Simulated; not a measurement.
Computed with DFT PBE, scalar-relativistic, plane waves, PAW. All cells share a 420 eV cutoff and Γ-centred k meshes spaced about 0.3 Å⁻¹ or finer (0.25 for metals, 2π included). No spin polarisation.

Temperature and zero-point effects are left out.

Two relaxed structures of LaLu2N3:

A.

```
La Lu N
1.0
     3.48278    0.00000    0.00000
    -1.74139    3.01618    0.00000
     0.00000    0.00000    8.62653
La Lu N
1 2 3
Direct
  0.00000 0.00000 0.00000
  0.66667 0.33333 0.65692
  0.33333 0.66667 0.34308
  0.00000 0.00000 0.50000
  0.66667 0.33333 0.18693
  0.33333 0.66667 0.81307
```

B.

```
La Lu N
1.0
     3.05118   -5.26738    0.00000
     3.05118    5.26738    0.00000
    -1.98117    0.00000    5.69811
La Lu N
2 4 6
Direct
  0.08186 0.91814 0.25000
  0.91814 0.08186 0.75000
  0.41483 0.58517 0.25000
  0.74413 0.25587 0.25000
  0.58517 0.41483 0.75000
  0.25587 0.74413 0.75000
  0.81732 0.63677 0.49844
  0.36323 0.18268 0.00156
  0.63677 0.81732 0.99844
  0.18268 0.36323 0.50156
  0.50000 0.00000 0.50000
  0.00000 0.50000 0.00000
```

Problem. Which would you expect to be lower, and how large is the difference?

Solution. A is lower, by 24 meV/atom. A has La and Lu ordered on rock salt sites, space group P-3m1 (No. 164), 15.1 Å³/atom and no gap on its mesh; B has La and Lu ordered on rock salt sites, space group C2/c (No. 15), 15.3 Å³/atom and a gap of 0.13 eV. Counting N atoms around La and Lu (those within 1.25 times the shortest such distance or 1.15 times the sum of covalent radii), A and B both have La 6, Lu 6. Both come from trial cells of a structure search.

Kohn–Sham gaps at this level usually fall short of measured ones. The zero gap of P-3m1 may come from the functional, which often closes small gaps, or the cell may be a true semimetal. Small gaps are read on the mesh alone, and bands can cross between its points. With atoms moved at random, A came back. B had no clear such test and can be a saddle point.

Wall time of the runs, where recorded: PBE phonon run, 9.3 min on 3 threads; PBE cell relaxation (2 runs, 6 to 12 atoms), 2.7 to 19 min each on one thread. They ran on Intel Xeon at 2.7 GHz. Launch command of the longest: `dft run input.yaml --threads 1 --pin off --max-ram 2560MiB --backend cpu --events-out ev --progress --plain --runs-dir out`. Each time covers all that its run computed. The hosts were shared, and the program was a development build.
